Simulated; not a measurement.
Zr$_{3}$Sn: input and output

input.yaml

```yaml
crystal:
  lattice:
    - [5.85926668, -0.03337748, -0.08069618]
    - [-0.03337748, 5.67782517, 0.02936944]
    - [-0.08069618, 0.02936944, 5.76775028]
  atoms:
    - { symbol: Sn, position: [0.051664, 0.997358, 0.086099] }
    - { symbol: Sn, position: [0.46973, 0.496111, 0.486584] }
    - { symbol: Zr, position: [0.253417, 0.004596, 0.467755] }
    - { symbol: Zr, position: [0.548671, 0.780233, 0.018039] }
    - { symbol: Zr, position: [0.758128, 0.015261, 0.475261] }
    - { symbol: Zr, position: [0.446569, 0.270748, 0.980622] }
    - { symbol: Zr, position: [0.047091, 0.485079, 0.690823] }
    - { symbol: Zr, position: [0.974603, 0.445901, 0.213814] }
kpoints:
  mp_grid: { grid: [3, 3, 3], shift: [0.5, 0.5, 0.5] }
magnetization:
  spin_polarized: false
scf:
  occupations: { method: fermi_dirac, width: 0.1015 }
  lower_state_search: "off"
  max_iter: 200
hamiltonian:
  pseudopotentials: { kind: paw }
  xc: r2scan
basis:
  ecutwfc: 500
  fft_grid_basis: typed
output:
  forces: true
  stress: true
  eigenvalues: true
  populations: true
  elf: true
  write_potential: true
  volumetric_format: npy
  dos:
    e_range: [-12, 8]
    de: 0.05
    projected: { site_lists: { Sn: [Sn], Zr: [Zr] } }
checkpoint:
  read: saved_state
```

The run starts from an earlier solution of this cell. 

Output (shortened):

```
Pseudopotentials: kind: paw
Pseudopotential: Sn, paw, valence charge 14, recommended cutoff 500 eV (meta_gga), Sn.paw
Pseudopotential: Zr, paw, valence charge 12, recommended cutoff 500 eV (meta_gga), Zr.paw
Functional definition: r2SCAN
  exchange = r2scan_x(k0 = k0, k1 = k1, a1 = a1)
  correlation = r2scan_c
Crystal: 8 atoms, lattice volume = 191.833 Å³
Basis set: ecut = 500 eV, 4879 PW (Γ), exchange–correlation on 180×180×180 points (64 copies of the dense FFT grid, shifted against one another)
Bands: 60, of which v1, the nominal top of the filled ones, is band 50 counted from 1 (49 counted from 0)
Symmetry: 1 space group operations
Space group: P1 (ITA 1), of the structure as read, at distance tolerance 5.8e-5 Å
k-points: 14 of 27 (time reversal used)
Initial density: read from a saved state, or passed on in memory by an earlier SCF of this step, an earlier step, the calling program or the single point that the run made first
Functional: x = r2scan, c = r2scan; τ floored in thin density (d = 2e-4 eV/Å³)
Free energy (F): -37247.2783 eV
Harris-Foulkes:  -37247.2783 eV  (|F-HF|=1.25e-8)
Internal energy: -37246.9454 eV  (E = F + TS)
E sigma→0 (E₀):  -37247.1119 eV
Entropy (-TS):   -0.3329 eV (-41.615 meV/atom)
Fermi energy:    13.1290 eV
--- Per-component energies (eV) ---
  E_band       = -808.9025
  E_kinetic    = 2372.3529
  E_local      = -5800.1424  (includes V_loc(G=0)·N_el)
  E_nonlocal   = 417.9768
  E_hartree    = 2405.0143
  E_xc         = -1681.2403
  E_vxc        = -1473.7224  (∫ρ·V_xc dr)
  E_paw        = -26151.1264  (= ΣΔE_a)
  E_vpaw       = -1223.8695  (= ΣTr[D̂ρ^β])
  E_aug_tail   = 0.0000  (compensation charges beyond the density's cutoff)
  E_vtau       = 88.4709  (kinetic-family band-sum trace: ∫τ·v_τ [+ j·A + Jᵃ·Aᵃ] dr)
  E_ewald      = -8810.2625
  E_core_change = 0.4822  (= ΣΔE_core)
  E_smearing   = -0.3329  (= −TS)
--- Forces (eV/Å), atoms counted from 1 ---
  atom   1  Sn    -2.3815    -2.6151    -6.3417
  atom   2  Sn     1.8308     0.3843    -0.7228
  atom   3  Zr     2.3061    -0.1144     4.6642
  atom   4  Zr    -0.3472    -0.0690    -0.6134
  atom   5  Zr    -0.5054    -0.4725     1.1628
  atom   6  Zr     1.2368    -0.1317    -0.2476
  atom   7  Zr    -1.9453     0.0799     1.8311
  atom   8  Zr    -0.1942     2.9386     0.2674
--- Stress (GPa, compression-positive) ---
        0.4336      -0.0457       1.6273
       -0.0457      -0.0322       0.3728
        1.6273       0.3728       4.6748
  P = ⅓ Tr σ = 1.6920 GPa (16.920 kbar)
```

Origin: a known structure type with other elements, at an estimated volume, so it need not be a known compound. Caveats: many states at the Fermi level without spin polarisation, so a magnetic state may lie lower; the k mesh is coarse if the cell is a metal; atoms or cell far from equilibrium.

Time and hardware: the run behind this (8 atoms in its input) took 47 s (wall time) on one thread (processor not recorded). The program was a development build.
